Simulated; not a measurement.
**Structure search: one RbAg₄ candidate**

All numbers below come from an electronic-structure code, DFT PBE, scalar-relativistic, plane waves, PAW. Cutoff 420 eV, Gaussian smearing, Γ-centred meshes. Cell and atoms relax first on a coarse mesh, the cell is then made exact in the group found at 0.06 to 0.08 Å, and last on a converged mesh; the steps can't lower the symmetry of their start. No spin polarisation.

The guess for RbAg₄ was made by a generator: random cell by space group and Wyckoff sites (F-43m, No. 216). The dimensions are guesses.

```yaml
crystal:
  lattice:
    - [0.00000, 4.10550, 4.10550]
    - [4.10550, 0.00000, 4.10550]
    - [4.10550, 4.10550, 0.00000]
  atoms:
    - { symbol: Rb, position: [0.25000, 0.25000, 0.25000] }
    - { symbol: Ag, position: [0.64930, 0.64930, 0.64930] }
    - { symbol: Ag, position: [0.64930, 0.64930, 0.05209] }
    - { symbol: Ag, position: [0.64930, 0.05209, 0.64930] }
    - { symbol: Ag, position: [0.05209, 0.64930, 0.64930] }
```

Energies over the elements count from the elements' standard structures at the same level, with no fitted energy shifts.

Question: What does it relax into?

Answer: The symmetry stays F-43m (No. 216). The volume per atom stays near 27.8 Å³. The shortest distance goes from 2.34 Å (Ag–Ag) to 2.89 Å (Ag–Ag). The end is written in a standard setting, so origin, axes and order of atoms can differ from the start's. Conventional cell: a = 8.222 Å. Around Rb lie 12 Ag at 3.41 Å; Ag is surrounded by 6 Ag at 2.89–2.92 Å and 3 Rb at 3.41 Å.

```
Rb Ag
1.0
     0.00000    4.11094    4.11094
     4.11094    0.00000    4.11094
     4.11094    4.11094    0.00000
Rb Ag
1 4
Cartesian
  2.0555 2.0555 2.0555
  5.1431 3.0788 3.0788
  3.0788 5.1431 3.0788
  3.0788 3.0788 5.1431
  5.1431 5.1431 5.1431
```

Question: Give its energy and gap.

Answer: The formation energy is +0.18 eV/atom and the gap on the 8×8×8 mesh of the 5-atom cell is 0 eV (a metal).

A positive value: parting into the elements would lower its energy.

The last run used Gaussian smearing of 0.10 eV. A structure relaxed within its symmetry needn't be a true minimum. Another cell of the same search, in Cm, lies 93 meV/atom lower, so this cell isn't the stable form at this level.

Cost: 3 of the runs behind this (PBE cell relaxation; inputs of 5 atoms) took 28 s to 2.1 min of wall time each, on 1 to 4 threads of Intel Xeon Platinum 8259CL (Skylake/Cascade Lake). Launch command of the longest: `dft run input.yaml --threads 4 --pin off --max-ram 10240MiB --backend cpu --events-out ev --progress --plain --runs-dir out`. The hosts were shared with other jobs. The program was a development build.
